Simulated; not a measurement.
Method: DFT PBE, scalar-relativistic, plane waves, PAW. All cells share a 420 eV cutoff and Γ-centred k meshes spaced at most about 0.3 Å⁻¹ (about 0.25 or finer for metals, 2π included). Collinear spin in cells that started with moments and kept them past the coarse steps, no spin elsewhere.

Temperature and zero-point effects are left out.

Two forms of SiNi3Mo2 were relaxed alike.

A. (no spin) Space group Cmmm (No. 65), orthorhombic, a = 6.675 Å, b = 7.895 Å, c = 3.286 Å. Around Si lie 4 Ni at 2.33 Å and 4 Mo at 2.54 Å; Ni on a site of symmetry 2mm has 2 Si at 2.33 Å, 2 Ni at 2.35 Å and 4 Mo at 2.54–2.62 Å; Ni on a site of symmetry mmm is surrounded by 4 Ni at 2.35 Å and 4 Mo at 2.60 Å; around Mo lie 2 Si at 2.54 Å, 6 Ni at 2.54–2.62 Å and 4 Mo at 3.29–3.34 Å.

B. (site moments Ni 0.2 (×2), 0.3; Mo 0.1 (×2) μB) Space group I4/mmm (No. 139), tetragonal, a = 4.731 Å, c = 8.741 Å. Si has 2 Ni at 2.13 Å and 4 Mo at 2.37 Å; around Ni on a site of symmetry 4mm lie 1 Si at 2.13 Å and 1 Ni at 2.24 Å; around Ni on a site of symmetry 4/mmm lie 2 Ni at 2.24 Å and 4 Mo at 2.37 Å; around Mo lie 2 Ni at 2.37 Å, 2 Si at 2.37 Å, 8 Ni at 3.18–3.26 Å and 4 Mo at 3.35 Å.

Question: Which would you expect to be lower, and how large is the difference?

Answer: A is lower, by 0.51 eV/atom. A has space group Cmmm (No. 65), 14.4 Å³/atom and no gap on its mesh; B has space group I4/mmm (No. 139), 16.3 Å³/atom and no gap. Counting Mo or Ni atoms around Si (for each partner element, those within 1.25 times its shortest distance or 1.15 times the sum of covalent radii, where it is the nearest in units of that sum or under 1.3), A has Si 8 and B has Si 6. Their magnetic states differ too. The denser one is the lower, and pressure would at first widen the difference. Even the lower one lies +0.43 eV/atom against the reference forms of the elements (uncorrected), so neither is stable at this level. Both come from invented guesses.

Another magnetic order may lie lower. Trial moments died out on the coarse mesh in Cmmm; another magnetic start might hold. Cells relaxed within their symmetry can be saddle points.

Wall-clock times with 6 atoms in the input, where recorded: PBE single point, 8.1 s; PBE cell relaxation (2 runs), 47 s to 1.9 min each. They ran on 4 threads of Intel Xeon 6975P-C (Granite Rapids) or Intel Xeon Platinum 8488C (Sapphire Rapids). Launch command: `dft run input.yaml --threads 4 --pin off --max-ram 8192MiB --backend cpu --events-out ev --progress --plain --runs-dir out`. The times give a sense of scale, and aren't a controlled comparison. The hosts were shared, so the times are rough. The program was a development build.
